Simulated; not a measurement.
Computed with an electronic-structure code, DFT PBE, scalar-relativistic, plane waves, PAW. Settings: cutoff 420 eV, Γ-centred meshes spaced at most about 0.3 Å⁻¹, and about 0.25 Å⁻¹ or finer for metals (2π included), Gaussian smearing. No spin polarisation.

Temperature and zero-point effects are left out.

Two forms of Si5P were relaxed alike.

A. Space group Amm2 (No. 38), orthorhombic, a = 4.100 Å, b = 5.663 Å, c = 10.969 Å. Around Si on a site of symmetry m lie 4 Si at 2.33–2.39 Å; around Si on a second site of symmetry m lie 1 P at 2.32 Å and 3 Si at 2.36–2.39 Å; Si on a site of symmetry mm2 has 2 P at 2.31 Å and 2 Si at 2.36 Å; P is surrounded by 4 Si at 2.31–2.32 Å.

B. Space group Cmmm (No. 65), orthorhombic, a = 5.034 Å, b = 8.535 Å, c = 4.998 Å. Around Si on a site of symmetry 2/m lie 6 Si at 2.48–2.52 Å; Si on a second site of symmetry 2/m has 2 P at 2.48 Å and 4 Si at 2.50–2.52 Å; around Si on a site of symmetry mmm lie 4 Si at 2.48 Å and 2 P at 2.50 Å; P has 6 Si at 2.48–2.50 Å.

Question: Which is lower in energy, and by how much?

Answer: A is lower, by 222 meV/atom. A has space group Amm2 (No. 38), 21.2 Å³/atom and no gap on its mesh; B has space group Cmmm (No. 65), 17.9 Å³/atom and no gap. Counting Si atoms around P (those within 1.25 times the shortest such distance or 1.15 times the sum of covalent radii, 1.27 where that leaves under three), A has P 4 and B has P 6. A holds Si–Si nets (shortest 2.33 Å); B holds Si–Si bonds in all directions (shortest 2.48 Å). The lower one is the more open, so pressure narrows the difference. Even the lower one lies +0.13 eV/atom against the reference forms of the elements (uncorrected), so neither is stable at this level. Origin: A, invented, then shaken at random and relaxed again; B, invented. Shaken at random and relaxed again, B falls into A, 222 meV/atom lower, so it is a saddle point or a shallow minimum.

Cells without such a test can be saddle points.
